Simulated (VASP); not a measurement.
# KI in VASP: settings compared

KI is run at these levels: PBE-based screened hybrid with 50 % exact exchange, PBE; tasks: single point.

All numbers are computed with VASP 6.6.1; they aren't measurements. Logs are shortened: lines on timing, memory, paths and dates and some standing lists are left out, and cuts for length are marked.

**Measured values to compare with.**

From a printed reference work, monograph, for a bulk crystal of KI: band gap 6.32 eV.

How close the calculation comes is told below.

**1. The cell of the first run**

It takes space group Fm-3m (No. 225, cubic). Conventional cell: a = 7.066 Å, b = 7.066 Å, c = 7.066 Å, α = 90.00°, β = 90.00°, γ = 90.00°. I (site symmetry m-3m) has 6 K at 3.53 Å within 4.6 Å. K (site symmetry m-3m) has 6 I at 3.53 Å within 4.6 Å.

**2. Single point, PBE-based screened hybrid with 50 % exact exchange**

POSCAR

```
KI
1.0
    0.0000000000      3.5327750000      3.5327750000
    3.5327750000      0.0000000000      3.5327750000
    3.5327750000      3.5327750000      0.0000000000
I K
1 1
Direct
    0.5000000000      0.5000000000      0.5000000000
    0.0000000000      0.0000000000      0.0000000000
```

INCAR.step1

```
  PREC = Accurate
  ENCUT = 520
  EDIFF = 1E-5
  ISMEAR = -1
  SIGMA = 0.05
  LREAL = F
  LASPH = T
  NELM = 60
  ALGO = Normal
  ISIF = 2
  LWAVE = T
  LCHARG = F
  GGA = PE
  NBANDS = 15
```

INCAR.step2

```
  PREC = Accurate
  ENCUT = 520
  EDIFF = 1E-6
  ISMEAR = -1
  SIGMA = 0.05
  LREAL = F
  LASPH = T
  NELM = 60
  ALGO = Normal
  ISIF = 2
  LWAVE = F
  LCHARG = F
  GGA = PE
  LHFCALC = T
  AEXX = 0.5
  HFSCREEN = 0.2078699
  PRECFOCK = Normal
  ISTART = 1
  NBANDS = 15
```

KPOINTS

```
regular mesh
0
Gamma
  4 4 4
```

Potentials or basis: VASP PAW PBE potentials, release 64 (I, K_sv).

On the command line:

```console
cat potpaw_PBE.64/I/POTCAR potpaw_PBE.64/K_sv/POTCAR > POTCAR
cp INCAR.step1 INCAR
mpirun -np 1 vasp_std > vasp.out
cp INCAR.step2 INCAR
mpirun -np 1 vasp_std > vasp.out
```

OUTCAR:

```text
PREC = Accurate
   ENCUT = 520
   EDIFF = 1E-6
   ISMEAR = -1
   LREAL = F
   LASPH = T
   NELM = 60
   ISIF = 2
   GGA = PE
   LHFCALC = T
   AEXX = 0.5
   HFSCREEN = 0.2078699
   PRECFOCK = Normal
   ISTART = 1

 ion  position               nearest neighbor table
   1  0.500  0.500  0.500-   2 3.53   2 3.53   2 3.53   2 3.53   2 3.53   2 3.53
   2  0.000  0.000  0.000-   1 3.53   1 3.53   1 3.53   1 3.53   1 3.53   1 3.53

  LATTYP: Found a face centered cubic cell.
 ALAT       =     7.0655500000

  Lattice vectors:

 A1 = (   0.0000000000,   3.5327750000,   3.5327750000)
 A2 = (   3.5327750000,   0.0000000000,   3.5327750000)
 A3 = (   3.5327750000,   3.5327750000,   0.0000000000)

Analysis of symmetry for initial positions (statically):
=====================================================================
 Subroutine PRICEL returns:
 Original cell was already a primitive cell.

 Routine SETGRP: Setting up the symmetry group for a
 face centered cubic supercell.

 Subroutine GETGRP returns: Found 48 space group operations
 (whereof 48 operations were pure point group operations)
 out of a pool of 48 trial point group operations.

The static configuration has the point symmetry O_h .

Analysis of symmetry for dynamics (positions and initial velocities):
=====================================================================
 Subroutine PRICEL returns:
 Original cell was already a primitive cell.

 Routine SETGRP: Setting up the symmetry group for a
 face centered cubic supercell.

 Subroutine GETGRP returns: Found 48 space group operations
 (whereof 48 operations were pure point group operations)
 out of a pool of 48 trial point group operations.

The dynamic configuration has the point symmetry O_h .

 Subroutine INISYM returns: Found 48 space group operations
 (whereof 48 operations are pure point group operations),
 and found     1 'primitive' translations

----------------------------------------------------------------------------------------

                                     Primitive cell

  volume of cell :      88.1816

  direct lattice vectors                    reciprocal lattice vectors
     0.000000000  3.532775000  3.532775000    -0.141531799  0.141531799  0.141531799
     3.532775000  0.000000000  3.532775000     0.141531799 -0.141531799  0.141531799
     3.532775000  3.532775000  0.000000000     0.141531799  0.141531799 -0.141531799

  length of vectors
     4.996098318  4.996098318  4.996098318     0.245140266  0.245140266  0.245140266

  position of ions in fractional coordinates (direct lattice)
     0.500000000  0.500000000  0.500000000
     0.000000000  0.000000000  0.000000000

  ion indices of the primitive-cell ions
   primitive index   ion index
                 1           1
                 2           2

----------------------------------------------------------------------------------------

 KPOINTS: regular mesh

Automatic generation of k-mesh.
 Grid dimensions read from file:
 generate k-points for:    4    4    4

 Generating k-lattice:

  Cartesian coordinates                     Fractional coordinates (reciprocal lattice)
    -0.035382950  0.035382950  0.035382950     0.250000000  0.000000000  0.000000000
     0.035382950 -0.035382950  0.035382950     0.000000000  0.250000000  0.000000000
     0.035382950  0.035382950 -0.035382950     0.000000000  0.000000000  0.250000000

  Length of vectors
     0.061285067  0.061285067  0.061285067

  Shift w.r.t. Gamma in fractional coordinates (k-lattice)
     0.000000000  0.000000000  0.000000000

 Subroutine IBZKPT returns following result:
 ===========================================

 Found      8 irreducible k-points:

 Following reciprocal coordinates:
            Coordinates               Weight
  0.000000  0.000000  0.000000      1.000000
  0.250000  0.000000  0.000000      8.000000
  0.500000  0.000000  0.000000      4.000000
  0.250000  0.250000  0.000000      6.000000
  0.500000  0.250000  0.000000     24.000000
 -0.250000  0.250000  0.000000     12.000000
  0.500000  0.500000  0.000000      3.000000
 -0.250000  0.500000  0.250000      6.000000
   k-points           NKPTS =      8   k-points in BZ     NKDIM =     64   number of bands    NBANDS=     15
   number of dos      NEDOS =    301   number of ions     NIONS =      2
   total plane-waves  NPLWV =  64000
   dimension x,y,z NGX =    40 NGY =   40 NGZ =   40
   dimension x,y,z NGXF=    80 NGYF=   80 NGZF=   80
   ions per type =               1   1
   NGX,Y,Z   is equivalent  to a cutoff of  13.31, 13.31, 13.31 a.u.
   NGXF,Y,Z  is equivalent  to a cutoff of  26.62, 26.62, 26.62 a.u.
 SYSTEM =  unknown system
   PREC   = accura    normal or accurate (medium, high low for compatibility)
   ISTART =      1    job   : 0-new  1-cont  2-samecut
   ICHARG =      0    charge: 1-file 2-atom 10-const
   ISPIN  =      1    spin polarized calculation?
   LNONCOLLINEAR =      F non collinear calculations
   LSORBIT =      F    spin-orbit coupling
   LASPH  =      T    aspherical Exc in radial PAW
   ENCUT  =  520.0 eV  38.22 Ry    6.18 a.u.   9.29  9.29  9.29*2*pi/ulx,y,z
   NELM   =     60;   NELMIN=  2; NELMDL=  0     # of ELM steps
   EDIFF  = 0.1E-05   stopping-criterion for ELM
   LREAL  =      F    real-space projection
   EDIFFG = 0.1E-04   stopping-criterion for IOM
   NSW    =      0    number of steps for IOM
   IBRION =     -1    ionic relax: 0-MD 1-quasi-New 2-CG
   NFREE  =      0    steps in history (QN), initial steepest desc. (CG)
   ISIF   =      2    stress and relaxation
   ISYM   =      3    0-nonsym 1-usesym 2-fastsym
   POTIM  = 0.5000    time-step for ionic-motion
   TEBEG  =    0.0;   TEEND  =   0.0 temperature during run
   PSTRESS=    0.0 pullay stress
   NELECT =      16.0000    total number of electrons
   NUPDOWN=      -1.0000    fix difference up-down
   EMIN   =  10.00;   EMAX   =-10.00  energy-range for DOS
   EFERMI =   0.00;   METHOD = LEGACY
   ISMEAR =    -1;   SIGMA  =   0.05  broadening in eV -4-tet -1-fermi 0-gaus
   EFERMI_NEDOS =   21; number of points for ismear=-14 and -15
   IALGO  =     38    algorithm
   IMIX   =      1    mixing-type and parameters
     AMIX     =   0.40;   BMIX     =  1.00
     AMIX_MAG =   1.60;   BMIX_MAG =  1.00
  volume/ion in A,a.u.               =      44.09       297.54
  Fermi-wavevector in a.u.,A,eV,Ry     =   0.926806  1.751409 11.686988  0.858969
  Thomas-Fermi vector in A             =   2.052808
   LORBIT       =      0    0 simple, 1 ext, 2 COOP (PROOUT), +10 PAW based schemes
   GGA     = PE    functional components
   LHFCALC =     T    Hartree Fock is set to
   PRECFOCK=normal    Normal, Fast or Accurate (Low or Medium for compatibility)
   ENCUT4O =  -1.0   cutoff for four orbital integrals eV
   NKREDX  =     1    reduce k-point grid by
   NKREDY  =     1    reduce k-point grid by
   NKREDZ  =     1    reduce k-point grid by
   AEXX    =    0.5000 exact exchange contribution
   HFSCREEN=    0.2079 screening length (either q_TF or 0.3 A-1)
   HFSCREENC=   0.2079 screening length for correlation (either q_TF or 0.3 A-1)
   ENCUTFOCK=  -1.0 apply spherical cutoff to Coloumb kernel
   IVDW    =     0    specifies the selected vdW correction
   LEPSILON=     F    determine dielectric tensor
   LRPA    =     F    only Hartree local field effects (RPA)
 non-spin polarized calculation
  energy-cutoff  :      520.00
  volume of cell :       88.18
 maximum number of plane-waves:      2421
 NGX is ok and might be reduce to    40

 number of electron      15.9999999 magnetization

 Free energy of the ion-electron system (eV)
  ---------------------------------------------------
  ext. energy  EPLUGINS =         0.00000000
  ---------------------------------------------------
  free energy    TOTEN  =        -7.32712224 eV

  energy without entropy =       -7.32712224  energy(sigma->0) =       -7.32712224

 E-fermi :  -0.7326     XC(G=0):  -4.9155

 val. band max:       -1.9033844266   @ k =   0.0000   0.0000   0.0000
 cond. band min:       4.0829403415   @ k =   0.0000   0.0000   0.0000
 fundamental gap:      5.9863247681
 Fermi energy:        -0.7325996883

 k-point     1 :       0.0000    0.0000    0.0000
  band No.  band energies     occupation
      1     -35.0234      2.00000
      2     -15.8013      2.00000
      3     -15.8013      2.00000
      4     -15.8013      2.00000
      5     -14.1594      2.00000
      6      -1.9034      2.00000
      7      -1.9034      2.00000
      8      -1.9034      2.00000
      9       4.0829      0.00000
     10       6.8953      0.00000
     11       6.8953      0.00000
     12       6.8953      0.00000
     13       7.8524      0.00000
     14       7.8525      0.00000
     15       9.9295      0.00000

 k-point     2 :       0.2500    0.0000    0.0000
  band No.  band energies     occupation
      1     -35.0223      2.00000
      2     -15.8962      2.00000
      3     -15.8013      2.00000
      4     -15.8013      2.00000
      5     -13.9784      2.00000
      6      -2.7096      2.00000
      7      -2.0887      2.00000
      8      -2.0887      2.00000
      9       5.1964      0.00000
     10       6.8737      0.00000
     11       7.5609      0.00000
     12       7.5609      0.00000
     13       8.5738      0.00000
     14       8.5738      0.00000
     15      11.1370      0.00000
[... 77 lines left out ...]
      3     -15.8210      2.00000
      4     -15.8210      2.00000
      5     -13.9694      2.00000
      6      -3.0333      2.00000
      7      -2.3230      2.00000
      8      -2.3230      2.00000
      9       5.0571      0.00000
     10       6.0371      0.00000
     11       8.9601      0.00000
     12       9.1264      0.00000
     13       9.7365      0.00000
     14      10.8213      0.00000
     15      10.8213      0.00000

 k-point     8 :      -0.2500    0.5000    0.2500
  band No.  band energies     occupation
      1     -35.0204      2.00000
      2     -15.8606      2.00000
      3     -15.8353      2.00000
      4     -15.8353      2.00000
      5     -13.8971      2.00000
      6      -2.7192      2.00000
      7      -2.7192      2.00000
      8      -2.5522      2.00000
      9       6.7204      0.00000
     10       6.7204      0.00000
     11       7.0092      0.00000
     12       8.7642      0.00000
     13       9.6237      0.00000
     14      10.8947      0.00000
     15      11.3120      0.00000

------------------------ aborting loop because EDIFF is reached ----------------------------------------

  FORCE on cell =-STRESS in cart. coord.  units (eV):
  Direction    XX          YY          ZZ          XY          YZ          ZX
  --------------------------------------------------------------------------------------
  -------------------------------------------------------------------------------------
  Total        0.1023132      0.1023132      0.1023132      0.0000000      0.0000000      0.0000000
  in kB        1.8589362      1.8589362      1.8589362      0.0000000      0.0000000      0.0000000
  external PRESSURE =       1.8589362 kB  Pullay stress =       0.0000000 kB

 VOLUME and BASIS-vectors are now :
 -----------------------------------------------------------------------------
  energy-cutoff  :      520.00
  volume of cell :       88.18
      direct lattice vectors                 reciprocal lattice vectors
     0.000000000  3.532775000  3.532775000    -0.141531799  0.141531799  0.141531799
     3.532775000  0.000000000  3.532775000     0.141531799 -0.141531799  0.141531799
     3.532775000  3.532775000  0.000000000     0.141531799  0.141531799 -0.141531799

 POSITION                                       TOTAL-FORCE (eV/Angst)
 -----------------------------------------------------------------------------------
      3.53277      3.53277      3.53277        -0.000000      0.000000     -0.000000
      0.00000      0.00000      0.00000         0.000000     -0.000000      0.000000
 -----------------------------------------------------------------------------------
    total drift:                                0.000000      0.000000      0.000000

  FREE ENERGIE OF THE ION-ELECTRON SYSTEM (eV)
  ---------------------------------------------------
  free  energy   TOTEN  =        -7.3271222359 eV

  energy  without entropy=       -7.3271222359  energy(sigma->0) =       -7.32712224
```

It took 15 min on 1 thread of Intel Xeon Platinum 8259CL at 2.50GHz (Skylake/Cascade Lake), shared host; peak memory 0.35 GiB.

Results:

```yaml
Free_energy: -7.3271 eV
Pressure: 0.2 GPa
Band_gap_on_the_k_mesh: 5.99 eV
```

Caveat: the PAW data sets were made with another functional, which shifts forces and pressure a little; spin-orbit coupling is left out, which moves the levels of the heavy elements.

**3. Single point, PBE**

INCAR

```
ALGO = Normal ; EDIFF = 1E-6
ENCUT = 520 ; GGA = PE
ISIF = 2 ; ISMEAR = 1
LASPH = T ; LCHARG = F
LREAL = F ; LWAVE = F
NBANDS = 15 ; NELM = 100
PREC = Accurate ; SIGMA = 0.1
```

KPOINTS

```
k-points
0
Gamma
  5 5 5
```

POSCAR

```
KI
1.0
    0.0000000000      3.5327750000      3.5327750000
    3.5327750000      0.0000000000      3.5327750000
    3.5327750000      3.5327750000      0.0000000000
I K
1 1
Direct
    0.5035980000      0.5125060000      0.4859750000
    0.0069030000     -0.0011860000     -0.0006290000
```

Potentials or basis: VASP PAW PBE potentials, release 64 (I, K_sv).

On the command line:

```console
cat potpaw_PBE.64/I/POTCAR potpaw_PBE.64/K_sv/POTCAR > POTCAR
mpirun -np 1 vasp_std > vasp.out
```

It took 50 s on 1 thread of Intel Xeon 6975P-C (Granite Rapids), shared host; peak memory 0.28 GiB.

Results (log left out):

```
Free energy            : -5.5534 eV
Pressure               : 0.6 GPa
Largest force          : 0.076 eV/Å
Band gap on the k mesh : 3.96 eV
```

Forces in eV/Å, atoms in the order of the input:
```
I   -0.001  0.065 -0.040
K    0.001 -0.065  0.040
```

Levels at points of the mesh, in eV from the valence-band top:
```tsv
k point	band 4	band 5	band 6	band 7	band 8	band 9	band 10	band 11	band 12	band 13
(0.00, 0.00, 0.00)	-11.99	-10.50	0.00	0.00	0.00	3.96	6.50	6.50	6.50	7.22
```

Caveat: spin-orbit coupling is left out, which moves the levels of the heavy elements. As with any semilocal functional, this PBE gap is likely too small.

**4. Single point, PBE**

INCAR

```
SYSTEM = KI
PREC     = Accurate       ! precision mode
ENCUT    = 520            ! plane-wave cutoff, eV
EDIFF    = 1E-7           ! SCF threshold, eV
ISMEAR   = 1              ! smearing method
SIGMA    = 0.1            ! smearing width, eV
LREAL    = .False.        ! projectors in reciprocal space
LASPH    = .True.         ! aspherical terms in the spheres
NELM     = 80             ! most SCF steps
ALGO     = Normal         ! electronic algorithm
ISIF     = 2              ! what is computed and relaxed
LWAVE    = .False.        ! write WAVECAR
LCHARG   = .True.         ! write CHGCAR
GGA      = PE             ! functional
LELF     = .True.         ! ELF
LVHAR    = .True.       
NBANDS   = 15             ! bands
```

KPOINTS

```
Automatic mesh
0
Gamma
  5 5 5
  0 0 0
```

POSCAR is that of step 3.

On the command line:

```console
cat potpaw_PBE.64/I/POTCAR potpaw_PBE.64/K_sv/POTCAR > POTCAR
mpirun -np 1 vasp_std > vasp.out
```

Wall time 64 s (1 thread of Intel Xeon 6975P-C (Granite Rapids), shared host); peak memory 0.27 GiB.

The run converged. Its results:

* Free energy: -5.5534 eV
* Pressure: 0.6 GPa
* Largest force: 0.076 eV/Å
* Band gap on the k mesh: 3.96 eV

Forces in eV/Å, atoms in the order of the input:
```
I   -0.001  0.065 -0.040
K    0.001 -0.065  0.040
```

Levels at points of the mesh, in eV from the valence-band top:
| k point | band 5 | band 6 | band 7 | band 8 | band 9 | band 10 | band 11 | band 12 |
| --- | --- | --- | --- | --- | --- | --- | --- | --- |
| (0.00, 0.00, 0.00) | -10.50 | 0.00 | 0.00 | 0.00 | 3.96 | 6.50 | 6.50 | 6.50 |

Caveat: spin-orbit coupling is left out, which moves the levels of the heavy elements.

**5. Comparison with measurements**

Step 2. A measured gap of KI is 6.32 eV (a printed reference work, monograph); the calculated 5.99 eV misses it by -0.33 eV. Spin-orbit coupling on I is left out. The value is that of PBE-based screened hybrid with 50 % exact exchange, without temperature or zero-point motion.
